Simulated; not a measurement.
4 guesses for TaIn4 and where they end

Theory: DFT PBE, scalar-relativistic, plane waves, PAW. All cells share a 420 eV cutoff and Γ-centred k meshes spaced about 0.3 Å⁻¹ or finer (0.25 for metals, 2π included). No spin polarisation in the final relaxations.

Each guess was relaxed in cell and atoms at zero pressure, within the symmetry of its start. Temperature and zero-point effects are left out. Coordination counts all near atoms (those within 1.25 times the shortest distance at each site; a plus sign parts nearer from farther groups; a slash parts the counts of unlike sites).

```
guess                            made from  start group  V start (Å³/atom)  end group  V end (Å³/atom)  coordination at the end  gap on mesh (eV)  E over the lowest end (meV/atom)
    1                           NbTe4 type       P4/mcc               23.4     P4/mcc             25.1            Ta 10, In 6+3                 0                               158
    2                          random cell       P4/mmm               23.4     P4/mmm             37.4            Ta 10, In 5+2                 0                               176
    3  a cell proposed by chemical analogy       P4/nmm               22.8     P4/nmm             25.1       Ta 9, In 12/13/9+4                 0                                 0
    4  a cell proposed by chemical analogy        Im-3m               22.6          ?                ?                        ?                 ?                                 ?
```

Guess 4 as it starts:

```
Ta In
1.0
    -3.04500    3.04500    3.04500
     3.04500   -3.04500    3.04500
     3.04500    3.04500   -3.04500
Ta In
1 4
Direct
  0.00000 0.00000 0.00000
  0.00000 0.50000 0.00000
  0.50000 0.00000 0.00000
  0.00000 0.00000 0.50000
  0.50000 0.50000 0.50000
```

Question: Predict the end of this guess and its energy over the lowest end.

Answer: It ends in space group Im-3m (No. 229), with a = 6.568 Å, 28.3 Å³/atom and no gap. It lies 57 meV/atom over the lowest end, above guess 3 and below guess 1. Counting all near atoms, this end has Ta 8, In 2+6 and the lowest (guess 3) has Ta 9, In 12/13/9+4.

```
Ta In
1.0
    -3.28391    3.28391    3.28391
     3.28391   -3.28391    3.28391
     3.28391    3.28391   -3.28391
Ta In
1 4
Direct
  0.00000 0.00000 0.00000
  0.00000 0.50000 0.00000
  0.50000 0.00000 0.00000
  0.00000 0.00000 0.50000
  0.50000 0.50000 0.50000
```

Formation energies are uncorrected and refer to the elements' standard structures at the same level.

Question: Is the lowest end bound against the elements?

Answer: No: its formation energy is +0.10 eV/atom. The separate elements lie lower, so it is unstable against them.

These runs have no spin–orbit coupling, which can matter for Ta. Cells relaxed within their symmetry can be saddle points. A lower structure may well exist outside this small set. Some candidate types were left out of the draw beforehand, so a known form may be missing.

Run times: 8 of the runs behind this (PBE cell relaxation; inputs of 5 to 10 atoms) took 12 s to 11 min of wall time each (median 66 s), on one thread of Arm Neoverse V2. Launch command: `dft run input.yaml --threads 1 --pin off --max-ram 2560MiB --backend cpu --events-out ev --progress --plain --runs-dir out`. The hosts were shared with other jobs. The program was a development build.
